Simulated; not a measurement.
Method: PBE, scalar-relativistic; collinear spin; PAW, 420 eV, 8×4×4 k-mesh, Gaussian smearing of 0.05 eV. The datasets are the program's generated set soft_2.

A crystal of composition X2SO2, relaxed at this level of theory, gives this pattern between 10° and 80°.

Cu Kα1 powder pattern (kinematic, no thermal factors).
2θ (°) (relative intensity): 13.22 (4), 26.60 (20), 26.63 (22), 29.82 (100), 37.99 (30), 40.42 (6), 46.97 (31), 49.04 (25), 54.79 (3), 54.81 (19), 54.85 (2), 56.63 (17), 61.93 (7), 61.98 (8), 63.66 (9), 70.25 (8), 70.30 (1), 74.99 (2), 75.04 (6), 76.56 (14), 76.63 (5)

Which lattice and cell does the pattern come from?

Trigonal, space group P-3m1 (No. 164), a = 3.866 Å, b = 3.866 Å, c = 6.690 Å, α = 90.00°, β = 90.00°, γ = 120.00°. The line positions fix the lattice at most, not the space group, and lines under 1 % of the strongest aren't listed; this is the group of the computed cell.

A compound X2SO2 has these computed properties.

```yaml
Band_gap: 2.38 eV
Smallest_direct_gap: 2.46 eV (over both spins)
Magnetic_state: antiferromagnetic
Site_spin_moments: X 6.79, -6.79 μB
Spin_moment_of_the_cell: 0.00 μB
f_electrons_orthogonalised_atomic_orbitals: X 7.13
Formation_energy_from_the_elements_0_K_uncorrected: -3.14 eV/atom
Bulk_modulus_Birch–Murnaghan: 111 GPa
Pressure_derivative_B0′: 4.5
```

Sites: X on 2d, O on 2d, S on 1a.

Which element is X?
A. Tb
B. Sm
C. Gd
D. Eu

C. X is Gd, so the compound is Gd2SO2.

The start was a prototype's sites filled with these elements; the Crystallography Open Database holds the compound in this structure.

Semilocal functionals without a U place occupied f levels too high and empty ones too low, so gaps that touch them come out too small. These numbers lack spin–orbit coupling. The run wasn't fully tested for a lower electronic state. Site moments are of spin, integrated over atomic spheres.

Time and hardware: 8 of the runs behind this (inputs of 10 atoms) took 85 s to 2.5 min of wall time each (median 2 min), on 4 threads of Arm Neoverse V1. Launch command: `dft run input.yaml --threads 4 --pin off --max-ram 8192MiB --backend cpu --events-out ev --progress --plain --runs-dir out`. The hosts were shared, and the program was a development build.
